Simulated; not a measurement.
## A plane-wave run on YN

Input file of the program:

```yaml
crystal:
  lattice:
    - [0.0, 2.471211, 2.471211]
    - [2.471211, 0.0, 2.471211]
    - [2.471211, 2.471211, 0.0]
  atoms:
    - { symbol: "Y", position: [0.0, 0.0, 0.0] }
    - { symbol: "N", position: [0.5, 0.5, 0.5] }
  symmetry: { tolerance: 0.0003 }
kpoints:
  mp_grid: { grid: [12, 12, 12], shift: [0, 0, 0] }
  band_path:
    path:
      - [0.0, 0.0, 0.0]
      - [0.5, 0.0, 0.5]
      - [0.625, 0.25, 0.625]
      - [0.375, 0.375, 0.75]
      - [0.0, 0.0, 0.0]
      - [0.5, 0.5, 0.5]
      - [0.5, 0.25, 0.75]
      - [0.5, 0.0, 0.5]
    npoints: 8
magnetization:
  spin_polarized: false
scf:
  occupations: { method: fermi_dirac }
  lower_state_search: "off"
  max_iter: 200
hamiltonian:
  pseudopotentials: { kind: paw }
  xc: r2scan
basis:
  ecutwfc: 500
  fft_grid_basis: typed
output:
  forces: true
  stress: true
  eigenvalues: true
  bader: true
  populations: true
  elf: true
  write_potential: true
  volumetric_format: npy
  dos:
    e_range: [-12, 8]
    de: 0.05
    projected: { site_lists: { "N": ["N"], "Y": ["Y"] } }
checkpoint:
  read: saved_state
```

The run starts from an earlier solution of this cell. 

Output (shortened):

```
Pseudopotentials: kind: paw
Pseudopotential: Y, paw, valence charge 11, recommended cutoff 500 eV (meta_gga), Y.paw
Pseudopotential: N, paw, valence charge 5, recommended cutoff 500 eV (meta_gga), N.paw
Functional definition: r2SCAN
  exchange = r2scan_x(k0 = k0, k1 = k1, a1 = a1)
  correlation = r2scan_c
Crystal: 2 atoms, lattice volume = 30.183 Å³
Basis set: ecut = 500 eV, 749 PW (Γ), exchange–correlation on 108×108×108 points (64 copies of the dense FFT grid, shifted against one another)
Bands: 12, of which v1, the nominal top of the filled ones, is band 8 counted from 1 (7 counted from 0)
Symmetry: 48 space group operations
Space group: Fm-3m (ITA 225), of the structure as read, at distance tolerance 9.3e-4 Å
k-points: 72 of 1728
Initial density: read from a saved state, or passed on in memory by an earlier SCF of this step, an earlier step, the calling program or the single point that the run made first
Functional: x = r2scan, c = r2scan; τ floored in thin density (d = 2e-4 eV/Å³)
SCF iter   1: F=-4248.4637 eV  Δρ=1.21e-3  dr2=4.66e-4  dr2_τ=3.32e-3
SCF iter   2: F=-4248.4642 eV  Δρ=1.40e-3  dr2=6.86e-4  dr2_τ=1.14e-4
SCF iter   3: F=-4248.4646 eV  Δρ=5.33e-4  dr2=6.30e-5  dr2_τ=1.33e-5
SCF iter   4: F=-4248.4646 eV  Δρ=1.08e-4  dr2=2.65e-6  dr2_τ=9.10e-7
SCF iter   5: F=-4248.4646 eV  Δρ=3.73e-5  dr2=6.08e-7  dr2_τ=3.81e-8
SCF iter   6: F=-4248.4646 eV  Δρ=1.67e-5  dr2=1.23e-7  dr2_τ=8.60e-9
SCF iter   7: F=-4248.4646 eV  Δρ=4.21e-6  dr2=8.05e-9  dr2_τ=5.77e-10
Free energy (F): -4248.4646 eV
Harris-Foulkes:  -4248.4646 eV  (|F-HF|=3.07e-9)
Internal energy: -4248.4642 eV  (E = F + TS)
E sigma→0 (E₀):  -4248.4644 eV
Entropy (-TS):   -0.0004 eV (-0.186 meV/atom)
Fermi energy:    11.7414 eV
--- Per-component energies (eV) ---
  E_band       = -68.8469
  E_kinetic    = 435.9391
  E_local      = -619.4370  (includes V_loc(G=0)·N_el)
  E_nonlocal   = 93.7738
  E_hartree    = 190.7320
  E_xc         = -229.7534
  E_vxc        = -309.3403  (∫ρ·V_xc dr)
  E_paw        = -2969.7880  (= ΣΔE_a)
  E_vpaw       = -68.2565  (= ΣTr[D̂ρ^β])
  E_aug_tail   = 0.0000  (compensation charges beyond the density's cutoff)
  E_vtau       = 17.0095  (kinetic-family band-sum trace: ∫τ·v_τ [+ j·A + Jᵃ·Aᵃ] dr)
  E_ewald      = -1149.7471
  E_core_change = -0.1835  (= ΣΔE_core)
  E_smearing   = -0.0004  (= −TS)
--- Stress (GPa, compression-positive) ---
       -4.5570       0.0000       0.0000
        0.0000      -4.5570       0.0000
        0.0000       0.0000      -4.5570
  P = ⅓ Tr σ = -4.5570 GPa (-45.570 kbar)
--- Löwdin populations: 2 sites ---
  site symbol       q [e]
     0      Y     10.1071
     1      N      5.8360
  spilling = 0.0036 (of n_electrons = 16.0000)
--- Bader charges: 2 sites ---
  site symbol  charge [e]  shift [e]
     0      Y      1.9779     0.0002
     1      N     -1.9779     0.0002
```

Origin: a known structure type with other elements, at an estimated volume, so it need not be a known compound.

Time and hardware: the run behind this (2 atoms in its input) took 14 s of wall time on one thread (processor not recorded). The program was a development build.
